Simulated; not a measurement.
CuCl (rocksalt), relaxed with r2SCAN in a plane-wave code. The symmetry is Fm-3m (No. 225, cubic); conventional cell a = 5.082 Å, 16.40 Å³ an atom. Around Cu lie 6 Cl at 2.54 Å; around Cl lie 6 Cu at 2.54 Å.

The axes x, y and z are those of this cell:
```xyz
2
Lattice="0.0000 2.5408 2.5408 2.5408 0.0000 2.5408 2.5408 2.5408 0.0000" Properties=species:S:1:pos:R:3 pbc="T T T"
Cu    0.0000    0.0000    0.0000
Cl    2.5408    2.5408    2.5408
```

Unstrained: PBE gives an indirect gap of 0.365 eV, from L to Γ; the least direct gap is 1.788 eV at X. With r2SCAN the valence top lies at L and the conduction bottom at Γ, 0.915 eV higher; the smallest vertical gap, at X, is 2.215 eV. HSE06 gives an indirect gap of 2.323 eV, from L to Γ; the least direct gap is 4.205 eV at X. Meshes: PBE 8×8×8, r2SCAN 8×8×8, HSE06 6×6×6. Strains are changes of length per length. After each strain the atoms were relaxed again with r2SCAN within the symmetry that the strain leaves, so tilts or polar shifts that break it weren't tested; points keep the names that they have in the unstrained zone. All values are calculated for a non-magnetic cell, which may be hypothetical.

(1) Apply biaxial -5.7 % in x and y, z held. How far does the gap move, against the unstrained cell?

(2) Apply uniaxial -2.11 % along z, other directions held. How far does the gap move, against the unstrained cell?

(3) Apply uniaxial -3.72 % along x, other directions held. How far does the gap move, against the unstrained cell?

(4) Order the strained cells by their HSE06 gap, smallest first.
A. uniaxial -2.11 % along z, other directions held
B. uniaxial -3.72 % along x, other directions held
C. biaxial -5.7 % in x and y, z held

Results:

(1) PBE: the gap goes from 0.365 to 0.385 eV (+0.020 eV); the edges move from L → Γ to L → X [(1/2, 0, 1/2)]. r2SCAN: the gap goes from 0.915 to 0.811 eV (-0.104 eV); the edges move from L → Γ to L → X [(1/2, 0, 1/2)]. HSE06: the gap goes from 2.323 to 2.319 eV (-0.004 eV); the edges move from L → Γ to L → X [(1/2, 0, 1/2)]. The r2SCAN energy rises by 60.3 meV an atom.

(2) PBE: the gap goes from 0.365 to 0.392 eV (+0.027 eV). r2SCAN: the gap goes from 0.915 to 0.947 eV (+0.032 eV). HSE06: the gap goes from 2.323 to 2.329 eV (+0.006 eV). The r2SCAN energy rises by 1.8 meV an atom.

(3) PBE: the gap goes from 0.365 to 0.425 eV (+0.060 eV). r2SCAN: the gap goes from 0.915 to 0.973 eV (+0.058 eV); the edges move from L → Γ to L → X [(0, -1/2, -1/2)]. HSE06: the gap goes from 2.323 to 2.345 eV (+0.022 eV). The r2SCAN energy rises by 6.3 meV an atom.

(4) C (2.32 eV), A (2.33 eV), B (2.34 eV).

The meshes of the hybrids are coarse, so their gaps aren't converged to the digits shown.

Wall times with 2 atoms in the input: PBE single point (4 runs), 0.6 to 0.63 s each; r2SCAN single point (4 runs), 1.4 to 1.6 s each; HSE06 single point (4 runs), 15 to 30 s each. They ran on 2 to 4 threads of Arm Neoverse V2 (where recorded). Launch command of the longest: `dft run input.yaml --threads 2 --pin off --max-ram 2211MiB --backend cpu --events-out ev --progress --plain --runs-dir out`. This isn't a like-for-like benchmark. Some hosts were shared, so the times are rough. The program was a development build.
